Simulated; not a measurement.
All numbers below come from DFT PBE, scalar-relativistic, plane waves, PAW. Settings: cutoff 420 eV, Γ-centred meshes spaced at most about 0.3 Å⁻¹, and about 0.25 Å⁻¹ or finer for metals (2π included), Gaussian smearing. No spin polarisation.

Each guess is relaxed in cell and atoms at zero pressure, on a coarse mesh first where it starts far from rest and then on a converged one. The steps can't lower the symmetry of the start, but it can rise. Energies are static (0 K, no zero-point motion).

Two unrelaxed guesses for Sc₂BSb₃:

Guess 1.

```cif
data_structure
_symmetry_space_group_name_H-M 'P6mm'
_symmetry_Int_Tables_number 183
_cell_length_a 6.2893
_cell_length_b 6.2893
_cell_length_c 4.8549
_cell_angle_alpha 90.000
_cell_angle_beta 90.000
_cell_angle_gamma 120.000
_cell_volume 166.31
loop_
_atom_site_label
_atom_site_type_symbol
_atom_site_symmetry_multiplicity
_atom_site_Wyckoff_symbol
_atom_site_fract_x
_atom_site_fract_y
_atom_site_fract_z
_atom_site_occupancy
Sc1 Sc 2 b 0.33333 0.66667 0.15749 1
B1 B 1 a 0.00000 0.00000 0.14261 1
Sb1 Sb 3 c 0.50000 0.00000 0.43872 1
```

Guess 2.

```cif
data_structure
_symmetry_space_group_name_H-M 'P-6m2'
_symmetry_Int_Tables_number 187
_cell_length_a 4.3474
_cell_length_b 4.3474
_cell_length_c 8.6368
_cell_angle_alpha 90.000
_cell_angle_beta 90.000
_cell_angle_gamma 120.000
_cell_volume 141.37
loop_
_atom_site_label
_atom_site_type_symbol
_atom_site_symmetry_multiplicity
_atom_site_Wyckoff_symbol
_atom_site_fract_x
_atom_site_fract_y
_atom_site_fract_z
_atom_site_occupancy
Sc1 Sc 2 i 0.66667 0.33333 0.24507 1
B1 B 1 a 0.00000 0.00000 0.00000 1
Sb1 Sb 1 b 0.00000 0.00000 0.50000 1
Sb2 Sb 1 c 0.33333 0.66667 0.00000 1
Sb3 Sb 1 d 0.33333 0.66667 0.50000 1
```

Question: Where do they end, and which end is lower?

Answer: Guess 2 ends lower, by 60 meV/atom. Guess 1: P6mm at 27.7 Å³/atom → P6/mmm at 26.1 Å³/atom; Guess 2: P-6m2 at 23.6 Å³/atom → P-6m2 at 22.0 Å³/atom. Counting B or Sb atoms around Sc (for each partner element, those within 1.25 times its shortest distance or 1.15 times the sum of covalent radii, where it is the nearest in units of that sum or under 1.3; a plus sign parts groups by distance over the sum of covalent radii), the end of guess 1 has Sc 6 and the end of guess 2 has Sc 9+3. The end of guess 2 holds Sb–Sb bonds in all directions (shortest 2.92 Å); in the end of guess 1 the shortest Sb–Sb distance is 3.15 Å, near bonding range too. End of guess 1. Conventional cell: a = 6.304 Å, c = 4.557 Å. Sc is surrounded by 6 Sb at 2.92 Å, 3 Sc at 3.64 Å and 3 B at 3.64 Å; B is surrounded by 6 Sc at 3.64 Å and 12 Sb at 3.89 Å (long against covalent radii, as for large ions); around Sb lie 4 Sc at 2.92 Å, 4 Sb at 3.15 Å and 4 B at 3.89 Å. End of guess 2. Conventional cell: a = 5.056 Å, c = 5.954 Å. Sc has 2 Sc at 2.95–3.01 Å, 9 Sb at 3.27–3.28 Å and 3 B at 3.27 Å; B is surrounded by 5 Sb at 2.92–2.98 Å and 6 Sc at 3.27 Å; Sb on its first site has 3 Sb at 2.92 Å, 2 B at 2.98 Å and 6 Sc at 3.28 Å; 2 more sites not described.

Ends held by symmetry can be saddle points. Neither end is the lowest form computed: that has space group P-4m2 (No. 115) and lies 0.47 eV/atom below the better end. Even the lowest of the cells shown lies +0.28 eV/atom against the elements. Spin–orbit coupling, which can matter for Sb, is left out. Some types were kept out of the candidates beforehand, so the set may lack a known form.
